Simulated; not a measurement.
This is a relaxation of cell and atoms with the program on Mg3ZnS4 on the sites of Na3PSe4 (No. 217); the level of theory is PBEsol. It starts from a supercell of the end of a PBEsol relaxation, slightly strained and with each coordinate displaced at random by about 0.15 Å.

```yaml
crystal:
  lattice:
    - [-3.2666695743, 3.2938321555, 3.2141110233]
    - [3.2921632273, -3.2905403744, 3.2363128953]
    - [3.2302765377, 3.2541473378, -3.2108192423]
  atoms:
    - { symbol: Mg, position: [0.0267056728, 0.5228125195, 0.5375612143] }
    - { symbol: Mg, position: [0.5342170965, 0.020786303, 0.4943494979] }
    - { symbol: Mg, position: [0.5567101135, 0.5505541244, 0.0548208692] }
    - { symbol: Zn, position: [0.0156647342, -0.003461736, 0.0198170896] }
    - { symbol: S, position: [0.4016085632, 0.0408251472, 0.052642896] }
    - { symbol: S, position: [-0.0115774477, 0.3953484233, -0.0290772572] }
    - { symbol: S, position: [-0.0185531587, -0.0265121927, 0.4054850985] }
    - { symbol: S, position: [0.6174617251, 0.6101102129, 0.5856506042] }
kpoints:
  mp_grid: { grid: [4, 4, 4] }
hamiltonian:
  xc: pbesol
scf:
  occupations: { method: fermi_dirac, width: 0.05 }
relax:
  f_tol: 0.01
  cell: {}
  max_steps: 120
```

The trajectory has 15 recorded frames, each with positions in Å and forces in eV/Å. Some frames, the last among them, repeat a geometry solved again on a basis re-selected at its cell; pressure is positive in compression.

Step 1: energy 0.0 meV/atom from step 1, largest force component 2.726 eV/Å, pressure +4.05 GPa
```xyz
8
Lattice="-3.2667 3.2938 3.2141 3.2922 -3.2905 3.2363 3.2303 3.2541 -3.2108" Properties=species:S:1:pos:R:3:forces:R:3 pbc="T T T"
Mg    3.3704    0.1169    0.0518   -0.0876    0.1611    0.2057
Mg   -0.0798    3.2999    0.1970    0.3794    0.4796   -0.5526
Mg    0.1710    0.2005    3.3951   -1.0864   -0.6952   -1.1428
Zn    0.0014    0.1275   -0.0245    1.5506   -2.1055   -1.2248
S    -1.0075    1.3598    1.2539   -2.7262    1.2793    2.3712
S     1.2454   -1.4337    1.3356    0.2821    0.6283   -0.1349
S     1.2832    1.3456   -1.4474    0.6953    0.3974    1.5015
S     1.8834    1.9320    2.0787    0.9927   -0.1451   -1.0233
```

Step 2: energy -101.2 meV/atom from step 1, largest force component 0.787 eV/Å, pressure +0.91 GPa
```xyz
8
Lattice="-3.2641 3.2083 3.2036 3.3324 -3.2142 3.2787 3.2673 3.2183 -3.2100" Properties=species:S:1:pos:R:3:forces:R:3 pbc="T T T"
Mg    3.4375    0.1302    0.0710   -0.0801    0.1669    0.1994
Mg   -0.0378    3.2579    0.1827    0.2189    0.1561   -0.4233
Mg    0.1536    0.1968    3.3698   -0.5897   -0.4144   -0.6393
Zn    0.0014    0.0777    0.0023    0.4983   -0.7866   -0.0487
S    -1.1740    1.3708    1.3334   -0.5547    0.0808    0.5365
S     1.3173   -1.3676    1.3509   -0.1544    0.3433   -0.0031
S     1.3043    1.3015   -1.3852    0.3252    0.6180    0.6627
S     2.0342    1.8847    1.9843    0.3365   -0.1644   -0.2843
```

Step 3: energy -152.1 meV/atom from step 1, largest force component 0.394 eV/Å, pressure +0.30 GPa
```xyz
8
Lattice="-3.3147 3.1553 3.0950 3.4799 -3.1554 3.2613 3.3781 3.2212 -3.0962" Properties=species:S:1:pos:R:3:forces:R:3 pbc="T T T"
Mg    3.6139    0.2595    0.1969    0.1283    0.0373    0.0719
Mg    0.0378    3.2110    0.1061   -0.0010    0.0285   -0.0472
Mg    0.1069    0.1977    3.2195   -0.0733   -0.0812   -0.0229
Zn    0.0466   -0.0213    0.0174    0.0459   -0.1148   -0.0911
S    -1.1529    1.3595    1.3606    0.0676    0.2455    0.2439
S     1.2567   -1.3635    1.4318   -0.1040   -0.2732    0.3320
S     1.2361    1.3863   -1.3316   -0.1649    0.3937   -0.2105
S     2.3305    1.8406    1.8827    0.1014   -0.2356   -0.2761
```

Step 4: energy -180.6 meV/atom from step 1, largest force component 0.611 eV/Å, pressure +1.00 GPa
```xyz
8
Lattice="-3.4542 3.1120 3.0465 3.6437 -3.1055 3.2292 3.5379 3.1936 -3.0412" Properties=species:S:1:pos:R:3:forces:R:3 pbc="T T T"
Mg    3.8523    0.2919    0.2548    0.3243   -0.2091    0.0036
Mg    0.0658    3.1731    0.0810   -0.1467    0.0287    0.2221
Mg    0.0532    0.1945    3.1434    0.1071   -0.0408    0.2678
Zn    0.0726   -0.0644    0.0207   -0.1664    0.2476   -0.1939
S    -1.1378    1.3709    1.3754    0.1326    0.4306    0.1145
S     1.2066   -1.3718    1.4781    0.0972   -0.5502    0.3749
S     1.1758    1.4436   -1.3330   -0.1589    0.3090   -0.6107
S     2.5756    1.7871    1.8088   -0.1890   -0.2157   -0.1782
```

Step 5: energy -204.6 meV/atom from step 1, largest force component 0.542 eV/Å, pressure +1.49 GPa
```xyz
8
Lattice="-3.6272 3.0775 3.0456 3.7871 -3.0702 3.1960 3.7016 3.1513 -3.0394" Properties=species:S:1:pos:R:3:forces:R:3 pbc="T T T"
Mg    4.1187    0.2438    0.2674    0.2534   -0.0984   -0.0401
Mg    0.0493    3.1521    0.0877   -0.2135   -0.0182    0.2603
Mg   -0.0071    0.1753    3.1233    0.1065   -0.1061    0.2674
Zn    0.0833   -0.0652    0.0145   -0.2561    0.3689   -0.1714
S    -1.1301    1.4049    1.3884    0.0605    0.3687    0.1003
S     1.1646   -1.3913    1.5008    0.2389   -0.4092    0.2685
S     1.1188    1.4935   -1.3721    0.0936    0.0331   -0.5421
S     2.7491    1.7232    1.7511   -0.2834   -0.1389   -0.1429
```

Step 6: energy -245.1 meV/atom from step 1, largest force component 0.279 eV/Å, pressure +0.76 GPa
```xyz
8
Lattice="-3.7772 2.9550 2.9502 3.8533 -3.1802 3.2518 3.8260 3.2362 -3.1794" Properties=species:S:1:pos:R:3:forces:R:3 pbc="T T T"
Mg    4.4497    0.1930    0.1920    0.1612   -0.0302   -0.0504
Mg   -0.1431    3.1338   -0.0308   -0.2789    0.0394    0.0088
Mg   -0.1723    0.0018    3.1263   -0.1645   -0.0802    0.1272
Zn    0.1219   -0.0215    0.0097   -0.0130    0.1996   -0.0555
S    -1.0893    1.4333    1.4160   -0.0231    0.0348   -0.0148
S     1.1359   -1.4597    1.5435    0.1983   -0.1587    0.1397
S     1.1164    1.5524   -1.4697    0.1716   -0.0090   -0.1564
S     2.8130    1.5913    1.5925   -0.0516    0.0043    0.0014
```

Step 7: energy -289.7 meV/atom from step 1, largest force component 0.341 eV/Å, pressure -0.90 GPa
```xyz
8
Lattice="-3.8433 2.8122 2.8222 3.8538 -3.3280 3.3533 3.8739 3.3650 -3.3459" Properties=species:S:1:pos:R:3:forces:R:3 pbc="T T T"
Mg    4.6803    0.1515    0.1030    0.0566   -0.1218    0.0208
Mg   -0.3802    3.1290   -0.1917   -0.2641    0.0511   -0.1154
Mg   -0.3693   -0.1854    3.1504   -0.3412    0.0176   -0.1447
Zn    0.1999    0.0214    0.0072    0.2591    0.0332    0.0592
S    -1.0545    1.4183    1.4060    0.1214   -0.1471    0.0042
S     1.1382   -1.5362    1.6009    0.0350   -0.0611    0.1039
S     1.1580    1.6090   -1.5563    0.0005    0.1822   -0.0327
S     2.8219    1.4750    1.4494    0.1329    0.0458    0.1046
```

Step 8: energy -334.5 meV/atom from step 1, largest force component 0.427 eV/Å, pressure -1.11 GPa
```xyz
8
Lattice="-3.8352 2.6669 2.6691 3.8206 -3.4649 3.4628 3.8531 3.4880 -3.4793" Properties=species:S:1:pos:R:3:forces:R:3 pbc="T T T"
Mg    4.7984    0.1138    0.0454   -0.1297   -0.1628    0.0226
Mg   -0.6053    3.1241   -0.3580   -0.2476   -0.0330   -0.0317
Mg   -0.5685   -0.3536    3.1410   -0.3702    0.0718   -0.2274
Zn    0.3323    0.0447    0.0111    0.4270   -0.0084    0.0822
S    -0.9892    1.3743    1.3788    0.1954   -0.0085   -0.0272
S     1.1366   -1.6249    1.6814   -0.0228    0.0094    0.0179
S     1.1621    1.6881   -1.6429   -0.0484    0.1751    0.0556
S     2.8309    1.3795    1.3356    0.1962   -0.0437    0.1079
```

Step 9: energy -370.6 meV/atom from step 1, largest force component 0.250 eV/Å, pressure -1.18 GPa
```xyz
8
Lattice="-3.7461 2.6345 2.6283 3.7429 -3.5529 3.5573 3.7487 3.5591 -3.5606" Properties=species:S:1:pos:R:3:forces:R:3 pbc="T T T"
Mg    4.7245    0.0637    0.0363   -0.0765   -0.0513    0.0048
Mg   -0.7806    3.1430   -0.4289   -0.0505   -0.0211   -0.0030
Mg   -0.7683   -0.4136    3.1411   -0.0948    0.0077   -0.0621
Zn    0.5529    0.0482    0.0271    0.2500   -0.0069    0.0208
S    -0.8782    1.3602    1.3538    0.0701    0.0110   -0.0147
S     1.0912   -1.6945    1.7678   -0.0794    0.0985   -0.0795
S     1.0961    1.7735   -1.7064   -0.0806   -0.0277    0.1034
S     2.8634    1.3619    1.3417    0.0616   -0.0103    0.0303
```

Step 10: energy -381.7 meV/atom from step 1, largest force component 0.155 eV/Å, pressure +0.72 GPa
```xyz
8
Lattice="-3.6413 2.5932 2.5823 3.6497 -3.5983 3.6125 3.6301 3.5892 -3.6026" Properties=species:S:1:pos:R:3:forces:R:3 pbc="T T T"
Mg    4.5978    0.0378    0.0386    0.0003   -0.0014    0.0050
Mg   -0.8355    3.1371   -0.4758   -0.0121    0.0040    0.0008
Mg   -0.8259   -0.4560    3.1318   -0.0106   -0.0002   -0.0001
Zn    0.7600    0.0416    0.0371    0.1552    0.0050   -0.0069
S    -0.8284    1.3293    1.3147   -0.0822    0.0642    0.0788
S     1.0019   -1.6979    1.7857    0.0165   -0.0673    0.0627
S     0.9929    1.7872   -1.7116    0.0162    0.0582   -0.0726
S     2.8122    1.3439    1.3417   -0.0831   -0.0625   -0.0676
```

Step 11: energy -383.9 meV/atom from step 1, largest force component 0.013 eV/Å, pressure +0.07 GPa
```xyz
8
Lattice="-3.6428 2.5762 2.5706 3.6394 -3.6174 3.6257 3.6443 3.6209 -3.6275" Properties=species:S:1:pos:R:3:forces:R:3 pbc="T T T"
Mg    4.6017    0.0460    0.0332   -0.0003    0.0006   -0.0004
Mg   -0.8538    3.1437   -0.4931   -0.0037   -0.0038   -0.0023
Mg   -0.8570   -0.4767    3.1325   -0.0013    0.0010    0.0011
Zn    0.9296    0.0436    0.0340    0.0132    0.0018   -0.0013
S    -0.8577    1.3320    1.3181   -0.0024    0.0026    0.0043
S     0.9659   -1.7232    1.8064   -0.0013    0.0044   -0.0043
S     0.9676    1.8131   -1.7377   -0.0005   -0.0043    0.0057
S     2.7843    1.3354    1.3191   -0.0032   -0.0024   -0.0026
```

Step 12: energy -384.0 meV/atom from step 1, largest force component 0.002 eV/Å, pressure +0.01 GPa
```xyz
8
Lattice="-3.6380 2.5803 2.5724 3.6388 -3.6213 3.6315 3.6356 3.6208 -3.6291" Properties=species:S:1:pos:R:3:forces:R:3 pbc="T T T"
Mg    4.5961    0.0438    0.0360    0.0003    0.0005   -0.0002
Mg   -0.8597    3.1451   -0.4942   -0.0004    0.0002    0.0003
Mg   -0.8580   -0.4759    3.1363   -0.0008   -0.0005   -0.0007
Zn    0.9537    0.0438    0.0344    0.0022    0.0000    0.0003
S    -0.8596    1.3344    1.3208   -0.0001   -0.0006    0.0004
S     0.9611   -1.7242    1.8079   -0.0008    0.0006   -0.0007
S     0.9595    1.8128   -1.7381   -0.0001    0.0000    0.0001
S     2.7777    1.3343    1.3222   -0.0002   -0.0002    0.0006
```

Step 13: energy -384.9 meV/atom from step 1, largest force component 0.002 eV/Å, pressure +0.11 GPa
```xyz
8
Lattice="-3.6380 2.5803 2.5724 3.6388 -3.6213 3.6315 3.6356 3.6208 -3.6291" Properties=species:S:1:pos:R:3:forces:R:3 pbc="T T T"
Mg    4.5961    0.0438    0.0360    0.0003    0.0005   -0.0002
Mg   -0.8597    3.1451   -0.4942   -0.0004    0.0002    0.0003
Mg   -0.8580   -0.4759    3.1363   -0.0008   -0.0005   -0.0007
Zn    0.9537    0.0438    0.0344    0.0022    0.0000    0.0003
S    -0.8596    1.3344    1.3208   -0.0001   -0.0006    0.0004
S     0.9611   -1.7242    1.8079   -0.0008    0.0011   -0.0013
S     0.9595    1.8128   -1.7381   -0.0001   -0.0006    0.0006
S     2.7777    1.3343    1.3222   -0.0002   -0.0002    0.0006
```

Step 14: energy -385.0 meV/atom from step 1, largest force component 0.000 eV/Å, pressure -0.01 GPa
```xyz
8
Lattice="-3.6421 2.5778 2.5712 3.6415 -3.6239 3.6342 3.6412 3.6249 -3.6331" Properties=species:S:1:pos:R:3:forces:R:3 pbc="T T T"
Mg    4.6015    0.0449    0.0350    0.0000    0.0000    0.0000
Mg   -0.8608    3.1455   -0.4966   -0.0002    0.0000   -0.0001
Mg   -0.8607   -0.4788    3.1370    0.0000    0.0000    0.0001
Zn    0.9593    0.0442    0.0343    0.0003    0.0001    0.0001
S    -0.8608    1.3333    1.3201    0.0000    0.0000    0.0003
S     0.9604   -1.7255    1.8090    0.0001    0.0003   -0.0001
S     0.9603    1.8144   -1.7399   -0.0002   -0.0004    0.0000
S     2.7806    1.3339    1.3207    0.0000    0.0000   -0.0003
```

Step 15: energy -385.0 meV/atom from step 1, largest force component 0.000 eV/Å, pressure -0.01 GPa
```xyz
8
Lattice="-3.6421 2.5778 2.5712 3.6415 -3.6239 3.6342 3.6412 3.6249 -3.6331" Properties=species:S:1:pos:R:3:forces:R:3 pbc="T T T"
Mg    4.6015    0.0449    0.0350    0.0000    0.0001    0.0000
Mg   -0.8608    3.1455   -0.4966   -0.0002    0.0000   -0.0001
Mg   -0.8607   -0.4788    3.1370    0.0000    0.0000    0.0001
Zn    0.9593    0.0442    0.0343    0.0003    0.0001    0.0001
S    -0.8608    1.3333    1.3201    0.0000    0.0000    0.0003
S     0.9604   -1.7255    1.8090    0.0001    0.0003   -0.0001
S     0.9603    1.8144   -1.7399   -0.0002   -0.0004    0.0000
S     2.7806    1.3339    1.3207    0.0000    0.0000   -0.0003
```

In 13 steps the volume changed by -1.2 %; between the first SCF and the last, each on a basis chosen for its cell, the energy fell by 385 meV an atom. Final cell: it is tetragonal, I4/mmm (No. 139); conventional cell a = 5.150 Å, c = 10.264 Å, 17.01 Å³ an atom. Mg has 6 S at 2.57–2.63 Å; Mg has 6 S at 2.57–2.58 Å; Zn has 6 S at 2.51–2.58 Å; S has 4 Mg at 2.57 Å and 2 Zn at 2.57–2.58 Å; S has 1 Zn at 2.51 Å and 5 Mg at 2.58–2.63 Å.

Command: `dft run input.yaml --threads 4 --pin off --max-ram 4608MiB --backend cpu --events-out ev --progress --plain --runs-dir out`. Wall time 66 s on 4 threads of Arm Neoverse V2 (shared host); peak host memory 0.52 GiB.

Spin-unpolarised throughout. Whether this structure exists isn't addressed.
